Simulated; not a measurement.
# TiS2: band gap under strain

How does strain move the band edges of TiS2, CdI2 type, and do the functionals agree on it? States: +5.2 % biaxial strain in x and y, z held; +5.8 % strain along x alone; -3.1 % biaxial strain in x and y, free along z.

Program: an electronic-structure code. PAW datasets, plane waves. The values are computed, spin-unpolarised, and not measurements.

## Step 1: The system as given

The unstrained cell was relaxed with r2SCAN+rVV10; in each strained cell the atoms were relaxed again with r2SCAN+rVV10. Names of k-points are those of the unstrained zone, where strain can split equivalent points. First state: +5.2 % biaxial strain in x and y, z held.

Space group P-3m1 (No. 164), trigonal; conventional cell a = 3.590 Å, c = 5.739 Å, 21.35 Å³ an atom. Near Ti stand 6 S at 2.47 Å; near S stand 3 Ti at 2.47 Å.

Structure file:

```cif
data_structure
_symmetry_space_group_name_H-M 'P 1'
_symmetry_Int_Tables_number 1
_cell_length_a 3.5897
_cell_length_b 3.5897
_cell_length_c 5.7387
_cell_angle_alpha 90.000
_cell_angle_beta 90.000
_cell_angle_gamma 120.000
_cell_volume 64.04
loop_
_atom_site_label
_atom_site_type_symbol
_atom_site_fract_x
_atom_site_fract_y
_atom_site_fract_z
_atom_site_occupancy
Ti1 Ti 0.00000 0.00000 0.00000 1
S1 S 0.33333 0.66667 0.23271 1
S2 S 0.66667 0.33333 0.76729 1
```

## Step 2: +5.2 % biaxial strain in x and y, z held: PBE

input.yaml reads:

```yaml
crystal:
  lattice:
    - [3.5896581133, 0.0, 0.0]
    - [-1.7948290567, 3.108735117, 0.0]
    - [0.0, 0.0, 5.7387202071]
  atoms:
    - { symbol: Ti, position: [0.0, 0.0, 0.0] }
    - { symbol: S, position: [0.3333333333, 0.6666666667, 0.2327051238] }
    - { symbol: S, position: [0.6666666667, 0.3333333333, 0.7672948762] }
kpoints:
  mp_grid: { grid: [12, 12, 4] }
  band_path:
    path:
      - [0.0, 0.0, 0.0]
      - [0.5, 0.0, 0.0]
      - [0.3333333333, 0.3333333333, 0.0]
      - [0.0, 0.0, 0.5]
      - [0.5, 0.0, 0.5]
      - [0.3333333333, 0.3333333333, 0.5]
    npoints: 1
hamiltonian:
  xc: pbe
scf:
  occupations: { method: fermi_dirac, width: 0.02 }
  n_extra_bands: 4
output:
  forces: true
  stress: true
  eigenvalues: true
```

Further steps of the session: +5.2 % biaxial strain in x and y, z held: r2SCAN; +5.2 % biaxial strain in x and y, z held: HSE06; +5.8 % strain along x alone: PBE; +5.8 % strain along x alone: r2SCAN; +5.8 % strain along x alone: HSE06; -3.1 % biaxial strain in x and y, free along z: PBE; -3.1 % biaxial strain in x and y, free along z: r2SCAN; -3.1 % biaxial strain in x and y, free along z: HSE06.

**Question.** What will these runs give?

As calculated:

Least gap in eV (negative: overlap):

```
                                         state    PBE  r2SCAN  HSE06
      +5.2 % biaxial strain in x and y, z held   0.19    0.39   0.97
                   +5.8 % strain along x alone   0.03    0.24   0.74
-3.1 % biaxial strain in x and y, free along z  -0.49   -0.28   0.10
```

What this shows: In PBE the gap is least under -3.1 % biaxial strain in x and y, free along z (-0.49 eV) and largest under +5.2 % biaxial strain in x and y, z held (0.19 eV). Under -3.1 % biaxial strain in x and y, free along z PBE gives no gap, or under 0.02 eV, while HSE06 has one.

Wall-clock times with 3 atoms in the input: PBE single point (3 runs), 1.2 to 3 s each; r2SCAN single point (3 runs), 3.8 to 7.2 s each; HSE06 single point (3 runs), 35 to 57 s each. They ran on 4 threads (processor not recorded). Each time covers all that its run computed. The program was a development build.
